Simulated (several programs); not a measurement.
Many methods on one cell: CrSeTe (Janus 2H monolayer)

CrSeTe (Janus 2H monolayer), relaxed with r2SCAN in the unnamed code, was computed with several methods. In-plane lattice: a = 3.352 Å, b = 3.352 Å, γ = 120.0°; thickness between the outer nuclei 3.24 Å. Cr is surrounded by 3 Se at 2.44 Å and 3 Te at 2.61 Å; Se is surrounded by 3 Cr at 2.44 Å; Te is surrounded by 3 Cr at 2.61 Å. The structure was generated, not taken from experiment, and needn't be the ground state; spin polarisation is off.

```xyz
3
Lattice="3.3515 0.0000 0.0000 -1.6758 2.9025 0.0000 0.0000 0.0000 30.7528" Properties=species:S:1:pos:R:3 pbc="T T F"
Cr    0.0000    1.9350    9.0872
Se    1.6758    0.9675   10.5748
Te    1.6758    0.9675    7.3380
```
The sheet repeats along a and b alone.

Gaps and times are for a single point on this cell. Times are rough, from shared hosts (Arm Neoverse V1), and each method has its own mesh and cell size. A dagger marks a closed or tiny gap in a crystal that DFT finds insulating: a failure of the method or a wrong SCF state. PM6 (MOPAC), PM7 (MOPAC), GFN1-xTB (tblite), GFN2-xTB (tblite) treat a cluster of cells at its zone centre, which samples few k points: where these miss a band edge, the gap comes out too large for that reason alone. Gaps from k meshes are read at a limited set of points (mesh, symmetry points, PBE's band edges), so each method's own least gap may be somewhat smaller. xTB and the PM methods were fitted mostly to molecules, and can miss a solid's gap by electronvolts. Minimal bases can be far off for gaps. Times of the plane-wave rungs are withheld (a dash), since they come from other jobs, hosts and meshes; the meshes of hybrids and Hartree-Fock don't converge their gaps to the digits shown. The open d shell was run without spin, which may not be the ground state of these methods, hybrids least of all. GLLB-SC's gap includes the derivative discontinuity. d marks a direct gap, i an indirect one (no mark: not told apart).

| method | kind | gap (eV) | atoms computed | processor time |
| --- | --- | --- | --- | --- |
| PM7 (MOPAC) | semi-empirical | 3.52 | cluster | – |
| GFN1-xTB (tblite) | tight binding | 0.06† | cluster | – |
| PM6 (MOPAC) | semi-empirical | 4.44 | cluster | – |
| GFN2-xTB (tblite) | tight binding | 0.03† | cluster | – |
| light PBE (260 eV, its own mesh) | light plane-wave | 0.60 i | 3 | 5.9 s |
| PBE/single zeta (GPAW) | small basis | 0.25 i | 3 | – |
| PBE | semilocal | 0.56 i | 3 | – |
| LDA | semilocal | 0.55 i | 3 | – |
| GLLB-SC (GPAW) | model potential | 0.79 | 3 | – |
| r2SCAN | semilocal | 0.60 i | 3 | – |
| PBE+SOC | semilocal | 0.54 i | 3 | – |
| LC-ωPBE | hybrid | 4.70 d | 3 | – |
| HSE06 | hybrid | 1.01 d | 3 | – |
| PBE0 | hybrid | 1.68 d | 3 | – |
| r2SCAN0 | hybrid | 1.65 d | 3 | – |
| HSE06+SOC | hybrid | 0.82 d | 3 | – |

Only the rows marked +SOC include spin-orbit coupling.
